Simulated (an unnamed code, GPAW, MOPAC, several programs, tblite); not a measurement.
**SiSnHH (chair-type functionalised monolayer) from semi-empirical methods to plane-wave DFT**

SiSnHH as a chair-type functionalised monolayer, relaxed with r2SCAN in the unnamed code, was computed with several methods. In-plane lattice: a = 4.273 Å, b = 4.273 Å, γ = 120.0°; thickness between the outer nuclei 3.99 Å. Around Si lie 1 H at 1.49 Å and 3 Sn at 2.59 Å; around Sn lie 1 H at 1.72 Å and 3 Si at 2.59 Å; around H lie 1 Si at 1.49 Å; around H lie 1 Sn at 1.72 Å. The calculation is spin-unpolarised, and the structure need not be a phase that has been made.

```xyz
4
Lattice="4.2733 0.0000 0.0000 -2.1367 3.7008 0.0000 0.0000 0.0000 31.6059" Properties=species:S:1:pos:R:3 pbc="T T F"
Si    0.0000    2.4672   10.3727
Sn    2.1367    1.2336    9.5982
H     0.0000    2.4672   11.8647
H     2.1367    1.2336    7.8790
```
Periodic in the plane only; c spans the vacuum.

Gaps and times are for a single point on this cell. Times are rough, from shared hosts (Arm Neoverse V1), and each method has its own mesh and cell size. PM6 (MOPAC), PM7 (MOPAC), GFN1-xTB (tblite), GFN2-xTB (tblite) treat a cluster of cells at its zone centre, which samples few k points: where these miss a band edge, the gap comes out too large for that reason alone. Gaps from k meshes are read at a limited set of points (mesh, symmetry points, PBE's band edges), so each method's own least gap may be somewhat smaller. xTB and the PM methods were fitted mostly to molecules, and can miss a solid's gap by electronvolts. Minimal bases can be far off for gaps. GLLB-SC's gap includes the derivative discontinuity. d marks a direct gap, i an indirect one (no mark: not told apart).

```tsv
method	kind	gap (eV)	atoms computed	processor time
PM7 (MOPAC)	semi-empirical	7.99	36	-
GFN1-xTB (tblite)	tight binding	0.87	36	-
GFN2-xTB (tblite)	tight binding	0.77	36	-
PM6 (MOPAC)	semi-empirical	4.72	36	-
light PBE (260 eV and a coarse mesh)	light plane-wave	1.36 d	4	4.5 s
PBE/single zeta (GPAW)	small basis	1.64 d	4	-
PBE	semilocal	1.38 d	4	22 s
r2SCAN	semilocal	1.67 d	4	55 s
GLLB-SC (GPAW)	model potential	2.32	4	-
```

Against r2SCAN (1.67 eV) and with closed or daggered gaps left aside, the nearest gap at the points sampled is that of PBE/single zeta (GPAW) (-0.03 eV) and the farthest that of PM7 (MOPAC) (+6.32 eV). r2SCAN is only a yardstick of convenience: semilocal gaps usually lie below measured ones, which GLLB-SC and hybrids aim to mend.

Spin-orbit coupling is left out, which matters wherever the heavy atoms make up the band edges.
